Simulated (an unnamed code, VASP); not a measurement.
## SnTe2: VASP beside the unnamed code

Aim: how closely do two programs agree when they are given the same cell, functional and k mesh? The cell is generated by rule, not measured, and may not be a known phase. The cell is taken from a series of runs on this material, whose earlier steps may have relaxed, scaled, displaced or heated it; both programs get it as it stands.

Program: the unnamed code. Level of theory: plane waves, with VASP 6.6.1 beside it; PBE. Results are calculated unless marked as measured.

The structure was built from a prototype and need not be the compound's stable phase.

## 1. Starting point

It takes space group Pmma (No. 51, orthorhombic). Conventional cell: a = 9.981 Å, b = 4.424 Å, c = 9.981 Å, α = 90.00°, β = 90.00°, γ = 90.00°. Sn has 6 Te at 2.97 to 3.04 Å nearest. Sn has 6 Te at 2.96 to 3.02 Å nearest. Te has 3 Sn at 2.97 to 3.04 Å nearest. Nearest to Te lie 3 Sn at 2.96 to 2.99 Å. Nearest to Te lie 3 Sn at 2.97 to 3.02 Å. Farther neighbours and most contacts between anions are not listed.

## 2. The unnamed code: single point, PBE, pair 1

The unnamed code runs on its default PAW (the set named soft_2) files.

A single point takes one fixed geometry, so differences don't come from the geometry; what else differs is listed under the comparison.

input.yaml reads:

```yaml
crystal:
  lattice:
    - [0.0, 0.0, -4.4240602484]
    - [-7.0577214653, -7.0577214653, 0.0]
    - [-7.0577214653, 7.0577214653, 0.0]
  atoms:
    - { symbol: Sn, position: [0.0, 0.502531411, 0.5] }
    - { symbol: Sn, position: [0.0, 0.997468589, 1.0] }
    - { symbol: Sn, position: [0.5, 0.9999522588, 0.5] }
    - { symbol: Sn, position: [0.5, 0.5000477412, 0.0] }
    - { symbol: Te, position: [0.0, 0.1981467552, 0.5] }
    - { symbol: Te, position: [0.0, 0.6977146257, 0.0] }
    - { symbol: Te, position: [0.0, 0.8022853743, 0.5] }
    - { symbol: Te, position: [0.0, 0.3018532448, 0.0] }
    - { symbol: Te, position: [0.5, 0.0040075641, 0.1979306904] }
    - { symbol: Te, position: [0.5, 0.4959924359, 0.6979306904] }
    - { symbol: Te, position: [0.5, 0.0040075641, 0.8020693096] }
    - { symbol: Te, position: [0.5, 0.4959924359, 0.3020693096] }
kpoints:
  mp_grid: { grid: [8, 4, 4] }
hamiltonian:
  xc: pbe
scf:
  occupations: { method: methfessel_paxton, width: 0.2 }
output:
  forces: true
  stress: true
  eigenvalues: true
```

Run with:

```
> dft run input.yaml --threads 4 --pin off --max-ram 14336MiB --backend cpu --events-out ev --progress --plain --runs-dir out
```

Numbers of over 12 decimals in the logs are rounded to 6 here.

The log of the run:

```text
Engine: dft, aarch64-unknown-linux-gnu
Pseudopotentials: kind: paw
Pseudopotential: Sn, paw, valence charge 14, recommended cutoff 420 eV (normal), Sn.paw
Pseudopotential: Te, paw, valence charge 16, recommended cutoff 420 eV (normal), Te.paw
Functional definition: PBE
  parameter kappa = 0.804
  parameter beta = 0.066725
  exchange = pbe_x(kappa = kappa, mu = beta*pi^2/3)
  correlation = pbe_c(beta = beta)
Crystal: 12 atoms, lattice volume = 440.738 Å³
Basis set: ecut = 420 eV, 8627 PW (Γ), exchange–correlation on 60×144×144 points (8 copies of the dense FFT grid, shifted against one another)
Bands: 111, of which v1, the nominal top of the filled ones, is band 92 counted from 1 (91 counted from 0)
Symmetry: 8 space group operations
Space group: Pmma (ITA 51), of the structure as read, at distance tolerance 7.6e-5 Å
k-points: 45 of 128
Non-local potential: Sn, projectors of the file, l = 0: 2, l = 1: 2, l = 2: 2, l = 3: 2
Non-local potential: Te, projectors of the file, l = 0: 2, l = 1: 2, l = 2: 2, l = 3: 2
PAW form: soft (Blöchl's): semilocal exchange-correlation on the pseudo side does not see the compensation charge
PAW one-centre angular grid: Sn, 590 points (default); XC on 64 Gauss nodes
PAW one-centre angular grid: Te, 590 points (default); XC on 64 Gauss nodes
Initial density: superposition of atomic densities (neutral atoms: chi_scale 0, normalization atom), corrected by the library's trained network
Initial wavefunctions: pseudopotential atomic-orbital guess
Functional: x = pbe(κ = 0.804, μ = 0.219515), c = pbe(β = 0.066725)
SCF iter   1: F=—  HF=-79935.472815 eV  |F-HF|=—  |Δ(HF+E_count)|=         —  Δρ=1.80e-3  dr2=1.41e-2  ethr=1.77e-3  ⟨swp⟩=7.2  Hψ=19730  notcnv=0
preconditioner: auto → LDOS  [metal: Δε(μ)=0.005 eV  Ē_g=8.121 eV  σ=0.200 eV  W_gap=0.02  n_scr=94 (ndim 8)  ℏωp=14.2 eV  f_vac=0.081  D(μ)=9.76/eV (n_scr^D=78)  β→1.0]
SCF iter   2: F=—  HF=-79935.469727 eV  |F-HF|=—  |Δ(HF+E_count)|=   3.09e-3  S|Δr|=    0.00e0  Δρ=7.56e-4  dr2=2.16e-3  ethr=7.64e-6  ⟨swp⟩=2.2  Hψ=9944  notcnv=0  defer=1
SCF iter   3: F=—  HF=-79935.468829 eV  |F-HF|=—  |Δ(HF+E_count)|=   8.98e-4  S|Δr|=    0.00e0  Δρ=3.15e-4  dr2=3.72e-4  ethr=1.17e-6  ⟨swp⟩=2.0  Hψ=8750  notcnv=0  defer=1
SCF iter   4: F=—  HF=-79935.468700 eV  |F-HF|=—  |Δ(HF+E_count)|=   1.29e-4  S|Δr|=    0.00e0  Δρ=7.46e-5  dr2=1.78e-5  ethr=2.02e-7  ⟨swp⟩=2.0  Hψ=8563  notcnv=0  defer=1
SCF iter   5: F=—  HF=-79935.468631 eV  |F-HF|=—  |Δ(HF+E_count)|=   6.92e-5  S|Δr|=    0.00e0  Δρ=2.20e-5  dr2=2.26e-6  ethr=9.66e-9  ⟨swp⟩=2.0  Hψ=8788  notcnv=0  defer=1
SCF iter   6: F=—  HF=-79935.468631 eV  |F-HF|=—  |Δ(HF+E_count)|=   1.72e-7  S|Δr|=    0.00e0  Δρ=5.57e-6  dr2=1.23e-7  ethr=1.23e-9  ⟨swp⟩=2.0  Hψ=8613  notcnv=0  defer=1
SCF iter   7: F=-79935.468631 eV  HF=-79935.468631 eV  |F-HF|=8.98e-9  |Δ(HF+E_count)|=   5.16e-8  S|Δr|=    0.00e0  Δρ=1.63e-6  dr2=1.28e-8  ethr=5.43e-11  ⟨swp⟩=11.7  Hψ=23878  notcnv=0
SCF 1 converged in 7 iterations: F = -79935.468631 eV  dr2 = 1.28e-8
  greatest PAW one-centre occupation: 0.998 electrons in one spin orbital (limit 2), on the Te atom at site 6 (counted from 0), in its partial waves of l = 2
SCF converged after 7 iterations
Stability not checked: this state was not tested for a lower state beside it, because cold or Methfessel-Paxton smearing, or corrected tetrahedra, fill the levels in a way that the test cannot read (fill_not_monotonic; see scf.lower_state_search)
Free energy (F): -79935.468631 eV
Harris-Foulkes:  -79935.468631 eV  (|F-HF|=8.98e-9)
Internal energy: -79935.464913 eV  (E = F + TS)
E sigma→0 (E₀):  -79935.467702 eV
Entropy (-TS):   -0.003718 eV (-0.310 meV/atom)
Fermi energy:    6.794664 eV
Step filling:    the computed levels leave a gap of 0.0007 eV = 0.0 smearing widths at the electron count; against every level under it full and every level over it empty, smearing changes F+E_penalty+E_count by +4.111 meV and its σ→0 estimate by +5.040 meV
--- Per-component energies (eV) ---
  E_band       = -2818.173264
  E_kinetic    = 2182.827099
  E_local      = -16243.805150  (includes V_loc(G=0)·N_el)
  E_nonlocal   = -2608.945494
  E_hartree    = 9765.048282
  E_xc         = -2516.036584
  E_vxc        = -1206.198666  (∫ρ·V_xc dr)
  E_paw        = -53851.162504  (= ΣΔE_a)
  E_vpaw       = -4472.153789  (= ΣTr[D̂ρ^β])
  E_aug_tail   = -0.001559  (compensation charges beyond the density's cutoff)
  E_ewald      = -16663.389003
  E_smearing   = -0.003718  (= −TS)
  E_closure    = -0.000000  (closes the sum)
  Σ components = -79935.468631   (vs F -79935.468631, Δ=0.00e0)
--- Forces (eV/Å), atoms counted from 1 ---
  atom   1  Sn    -0.03071927    -0.03071927     0.00000000
  atom   2  Sn     0.03071927     0.03071927     0.00000000
  atom   3  Sn     0.00134512     0.00134512     0.00000000
  atom   4  Sn    -0.00134512    -0.00134512     0.00000000
  atom   5  Te    -0.01095716    -0.01095716     0.00000000
  atom   6  Te    -0.00337144    -0.00337144     0.00000000
  atom   7  Te     0.00337144     0.00337144     0.00000000
  atom   8  Te     0.01095716     0.01095716     0.00000000
  atom   9  Te    -0.06028990    -0.04752744     0.00000000
  atom  10  Te     0.04752744     0.06028990     0.00000000
  atom  11  Te    -0.04752744    -0.06028990     0.00000000
  atom  12  Te     0.06028990     0.04752744     0.00000000
  max |Σ_I F_I| component: 1.39e-17 eV/Å
--- Stress (GPa, compression-positive) ---
       -0.006098       0.022003       0.000000
        0.022003      -0.006098       0.000000
        0.000000      -0.000000      -0.000062
  P = ⅓ Tr σ = -0.0041 GPa (-0.041 kbar)
--- Band table (eV; the first three rows and the last of 45) ---
  k-point 0: bands = [... 88 lower, 6.1168, 6.1183, 6.7528, 6.7709, 6.8966, 6.9132, 7.3875, 7.4566, ... 15 higher]
  k-point 1: bands = [... 88 lower, 6.2362, 6.3006, 6.6680, 6.7515, 6.7868, 6.9946, 7.1596, 7.3954, ... 15 higher]
  k-point 2: bands = [... 88 lower, 6.4314, 6.4314, 6.6570, 6.6570, 6.7540, 6.7540, 7.2073, 7.2073, ... 15 higher]
  k-point 44: bands = [... 88 lower, 6.4013, 6.4013, 6.4028, 6.4028, 7.7732, 7.7732, 7.7744, 7.7744, ... 15 higher]
```

Run time: 28 s. Hardware: 4 threads of Arm Neoverse V2, shared host; peak memory 2.1 GiB.

In the SCF lines HF is the Harris–Foulkes energy and dr2 the Hartree energy of the density residual, in eV; the loop may stop once dr2 is under the threshold and the program's other checks hold. Hψ counts applications of the Hamiltonian.

The run ends at a pressure of 0.00 GPa, with forces up to 0.077 eV/Å.

## 3. VASP: single point, PBE, pair 1

The same cell, functional, mesh and smearing now go to VASP, with its own data sets.

Lines of VASP's logs that name or quote its potential files are left out.

INCAR reads:

```
SYSTEM = SnTe2
PREC = Accurate
ENCUT = 500
EDIFF = 1E-06
NELM = 120
ISMEAR = 1
SIGMA = 0.2
LREAL = .FALSE.
ALGO = Normal
GGA = PE
NBANDS = 64
LORBIT = 11
LWAVE = .FALSE.
LCHARG = .FALSE.
ISIF = 2
LASPH = .TRUE.
GGA_COMPAT = .FALSE.
KPAR = 2
```

POSCAR reads:

```
SnTe2
1.0
    0.0000000000      0.0000000000     -4.4240602484
   -7.0577214653     -7.0577214653      0.0000000000
   -7.0577214653      7.0577214653      0.0000000000
Sn Te
4 8
Direct
    0.0000000000      0.5025314110      0.5000000000
    0.0000000000      0.9974685890      0.0000000000
    0.5000000000      0.9999522588      0.5000000000
    0.5000000000      0.5000477412      0.0000000000
    0.0000000000      0.1981467552      0.5000000000
    0.0000000000      0.6977146257      0.0000000000
    0.0000000000      0.8022853743      0.5000000000
    0.0000000000      0.3018532448      0.0000000000
    0.5000000000      0.0040075641      0.1979306904
    0.5000000000      0.4959924359      0.6979306904
    0.5000000000      0.0040075641      0.8020693096
    0.5000000000      0.4959924359      0.3020693096
```

KPOINTS reads:

```
Automatic mesh
0
Gamma
8 4 4
0 0 0
```

PAW data sets: Sn_d and Te (PBE family, release 64).

Run with:

```
> mpirun -np 2 vasp_std
```

The log of the run:

```text
[banner, memory and clock lines left out]
running    2 mpi-ranks, on    1 nodes
 distrk:  each k-point on    1 cores,    2 groups
 distr:  one band on    1 cores,    1 groups

 POSCAR found type information on POSCAR SnTe
 POSCAR found :  2 types and      12 ions
 LDA part: xc-table for (Slater+PW92), standard interpolation
 POSCAR, INCAR and KPOINTS ok, starting setup
 FFT: planning ... GRIDC
 FFT: planning ... GRID_SOFT
 FFT: planning ... GRID
 WAVECAR not read
 entering main loop
       N       E                     dE             d eps       ncg     rms          rms(c)
DAV:   1     0.949597885254E+03    0.94960E+03   -0.42414E+04  5760   0.162E+03
DAV:   2     0.112812272804E+03   -0.83679E+03   -0.81276E+03  6080   0.404E+02
DAV:   3    -0.297959282687E+02   -0.14261E+03   -0.13842E+03  6704   0.171E+02
DAV:   4    -0.395608976200E+02   -0.97650E+01   -0.95723E+01  6664   0.450E+01
DAV:   5    -0.399740078743E+02   -0.41311E+00   -0.41133E+00  8200   0.940E+00    0.109E+01
DAV:   6    -0.395010827185E+02    0.47293E+00   -0.11118E+00  7192   0.579E+00    0.769E+00
DAV:   7    -0.395018569975E+02   -0.77428E-03   -0.43409E-01  7152   0.230E+00    0.968E-01
DAV:   8    -0.394885789862E+02    0.13278E-01   -0.72579E-02  7056   0.143E+00    0.626E-01
DAV:   9    -0.394899861273E+02   -0.14071E-02   -0.64707E-03  7232   0.315E-01    0.869E-02
DAV:  10    -0.394900034851E+02   -0.17358E-04   -0.58495E-04  7328   0.116E-01    0.539E-02
DAV:  11    -0.394900524036E+02   -0.48919E-04   -0.88886E-05  6592   0.316E-02    0.350E-02
DAV:  12    -0.394900804792E+02   -0.28076E-04   -0.38786E-05  5624   0.231E-02    0.163E-02
DAV:  13    -0.394900832616E+02   -0.27823E-05   -0.45741E-06  5768   0.789E-03    0.969E-03
DAV:  14    -0.394900837751E+02   -0.51358E-06   -0.92781E-07  3712   0.392E-03
   1 F= -.39490084E+02 E0= -.39488826E+02  d E =-.377350E-02
```

OUTCAR, selected parts (step 3):

```text
ion  position               nearest neighbor table
   1  0.000  0.503  0.500-  10 2.97  12 2.97  10 2.97  12 2.97   7 2.99   5 3.04
   2  0.000  0.997  0.000-   9 2.97  11 2.97   9 2.97  11 2.97   6 2.99   8 3.04
   3  0.500  1.000  0.500-   7 2.96   7 2.96   5 2.97   5 2.97   9 3.02  11 3.02
   4  0.500  0.500  0.000-   6 2.96   6 2.96   8 2.97   8 2.97  10 3.02  12 3.02
   5  0.000  0.198  0.500-   3 2.97   3 2.97   1 3.04
   6  0.000  0.698  0.000-   4 2.96   4 2.96   2 2.99
   7  0.000  0.802  0.500-   3 2.96   3 2.96   1 2.99
   8  0.000  0.302  0.000-   4 2.97   4 2.97   2 3.04
   9  0.500  0.004  0.198-   2 2.97   2 2.97   3 3.02
  10  0.500  0.496  0.698-   1 2.97   1 2.97   4 3.02
  11  0.500  0.004  0.802-   2 2.97   2 2.97   3 3.02
  12  0.500  0.496  0.302-   1 2.97   1 2.97   4 3.02

  LATTYP: Found a simple tetragonal cell.
 ALAT       =     9.9811254157
 C/A-ratio  =     0.4432426269

 Subroutine GETGRP returns: Found  8 space group operations
 (whereof  4 operations were pure point group operations)

The static configuration has the point symmetry C_2v.
 The point group associated with its full space group is D_2h.

 Found     45 irreducible k-points:

   k-points           NKPTS =     45   k-points in BZ     NKDIM =     45   number of bands    NBANDS=     64

   dimension x,y,z NGX =    32 NGY =   80 NGZ =   80
   dimension x,y,z NGXF=    64 NGYF=  160 NGZF=  160

   ENCUT  =  500.0 eV  36.75 Ry    6.06 a.u.   8.07 18.20 18.20*2*pi/ulx,y,z

   NELECT =     104.0000    total number of electrons

 k-points in reciprocal lattice and weights: Automatic mesh
   0.00000000  0.00000000  0.00000000       0.008
   0.12500000  0.00000000  0.00000000       0.016
   0.25000000  0.00000000  0.00000000       0.016
   0.37500000  0.00000000  0.00000000       0.016
   0.50000000  0.00000000  0.00000000       0.008
   0.00000000  0.25000000  0.00000000       0.016
   0.00000000  0.00000000  0.25000000       0.016
   0.12500000  0.25000000  0.00000000       0.031
   0.12500000  0.00000000  0.25000000       0.031
[...]
0.37500000  0.50000000  0.50000000       0.016
   0.50000000  0.50000000  0.50000000       0.008

 average (electrostatic) potential at core
       1-102.8818       2-102.8818       3-102.8828       4-102.8828       5 -89.6631
       6 -89.6108       7 -89.6108       8 -89.6631       9 -89.6375      10 -89.6375
      11 -89.6375      12 -89.6375

 E-fermi :   4.3803

 k-point     1 :       0.0000    0.0000    0.0000
  band No.  band energies     occupation
    ...
     48       3.6328      2.00000
     49       3.7045      2.00002
     50       3.7060      2.00002
     51       4.3389      1.34222
     52       4.3566      1.19868
     53       4.4825      0.24771
     54       4.4988      0.16639
     55       4.9719     -0.00024
     56       5.0413     -0.00003
     57       6.2636     -0.00000
    ...

 k-point     2 :       0.1250    0.0000    0.0000
  band No.  band energies     occupation
    ...
     48       3.9482      2.00921
     49       3.9483      2.00922
     50       4.1387      2.07082
     51       4.3670      1.11189
     52       4.3710      1.07868
     53       4.8339     -0.00613
     54       4.8813     -0.00226
     55       4.8843     -0.00211
     56       5.5357     -0.00000
     57       6.8979     -0.00000
    ...

 k-point     3 :       0.2500    0.0000    0.0000
  band No.  band energies     occupation
    ...
     49       4.0510      2.04189
     50       4.0908      2.05984
     51       4.0924      2.06051
     52       4.4262      0.62270
     53       4.4346      0.55879
     54       5.0110     -0.00008
     55       5.0118     -0.00008
     56       5.9276     -0.00000
     57       7.5727     -0.00000
     58       7.7520     -0.00000
    ...

  Total       -0.0689331     -0.0689331     -0.0147932      0.0586965      0.0000000      0.0000000
  in kB       -0.2505869     -0.2505869     -0.0537764      0.2133747      0.0000000      0.0000000
  external PRESSURE =      -0.1849834 kB  Pullay stress =       0.0000000 kB

  energy-cutoff  :      500.00
  volume of cell :      440.74
      direct lattice vectors                 reciprocal lattice vectors
     0.000000000  0.000000000 -4.424060248     0.000000000  0.000000000 -0.226036705
    -7.057721465 -7.057721465  0.000000000    -0.070844394 -0.070844394  0.000000000
    -7.057721465  7.057721465  0.000000000    -0.070844394  0.070844394  0.000000000

 POSITION                                       TOTAL-FORCE (eV/Angst)
 -----------------------------------------------------------------------------------
     -7.07559     -0.01787      0.00000        -0.029550     -0.029550      0.000000
     -7.03986     -7.03986      0.00000         0.029550      0.029550      0.000000
    -10.58625     -3.52852     -2.21203         0.000995      0.000995      0.000000
     -3.52920     -3.52920     -2.21203        -0.000995     -0.000995      0.000000
     -4.92733      2.13040      0.00000        -0.013011     -0.013011      0.000000
     -4.92428     -4.92428      0.00000        -0.005053     -0.005053      0.000000
     -9.19117     -2.13345      0.00000         0.005053      0.005053      0.000000
     -2.13040     -2.13040      0.00000         0.013011      0.013011      0.000000
     -1.42522      1.36866     -2.21203        -0.061500     -0.045008      0.000000
     -8.42638      1.42522     -2.21203         0.045008      0.061500      0.000000
     -5.68907      5.63250     -2.21203        -0.045008     -0.061500      0.000000
     -5.63250     -1.36866     -2.21203         0.061500      0.045008      0.000000
 -----------------------------------------------------------------------------------
    total drift:                               -0.000000     -0.000000     -0.000000

  FREE ENERGIE OF THE ION-ELECTRON SYSTEM (eV)
  ---------------------------------------------------
  free  energy   TOTEN  =       -39.4900837751 eV

  energy  without entropy=      -39.4863102758  energy(sigma->0) =      -39.48882594

 total charge
# of ion       s       p       d       tot
------------------------------------------
    1        1.178   0.912  10.026  12.116
    2        1.178   0.912  10.026  12.116
    3        1.178   0.912  10.026  12.116
    4        1.178   0.912  10.026  12.116
    5        1.396   1.920   0.021   3.336
    6        1.393   1.933   0.021   3.347
    7        1.393   1.933   0.021   3.347
    8        1.396   1.920   0.021   3.336
    9        1.395   1.926   0.021   3.341
   10        1.395   1.926   0.021   3.341
   11        1.395   1.926   0.021   3.341
   12        1.395   1.926   0.021   3.341
--------------------------------------------------
tot         15.869  19.057  40.271  75.197

[... 3 further parts left out ...]
```

The run ends at a pressure of -0.02 GPa, with forces up to 0.076 eV/Å.

## 4. Side by side

Known differences besides the potentials themselves: the data sets hold 184 valence electrons in the unnamed code (on its default PAW (the set named soft_2) files) and 104 in VASP; the cutoff is 420 eV in the unnamed code and 500 eV in VASP. Total energies have different zeros and are not compared.

Both answers:

| quantity | unnamed code | VASP | difference |
| --- | --- | --- | --- |
| pressure (GPa) | 0.00 | -0.02 | +0.01 |

Forces on 8 of the 12 atoms, those with the largest forces and the largest differences (eV/Å; atoms numbered as in POSCAR):

```
atom        unnamed x, y, z           VASP x, y, z
 Sn1  -0.031, -0.031, 0.000  -0.030, -0.030, 0.000
 Sn2    0.031, 0.031, 0.000    0.030, 0.030, 0.000
 Te5  -0.011, -0.011, 0.000  -0.013, -0.013, 0.000
 Te8    0.011, 0.011, 0.000    0.013, 0.013, 0.000
 Te9  -0.060, -0.048, 0.000  -0.061, -0.045, 0.000
Te10    0.048, 0.060, 0.000    0.045, 0.061, 0.000
Te11  -0.048, -0.060, 0.000  -0.045, -0.061, 0.000
Te12    0.060, 0.048, 0.000    0.061, 0.045, 0.000
```

The forces differ by 1.4 meV/Å r.m.s., which is 4.9 % of the r.m.s. force of 0.028 eV/Å (both taken over all components).

[end of part 1 of 2]

[Lines on the potential files, build, host, timing and source positions are cut from VASP's logs without a mark.]

[Logs are printed without paths, hosts, clocks, repeated set-up lines and the standing remarks that a program may print on its own settings, such as how far it seeks lower states.]

[Hosts, paths, dates, database ids (printed as entryN), source tags and the programs' standing remarks are cut or masked in the printed files.]

[VASP runs that did not converge can be left out without a line of their own.]
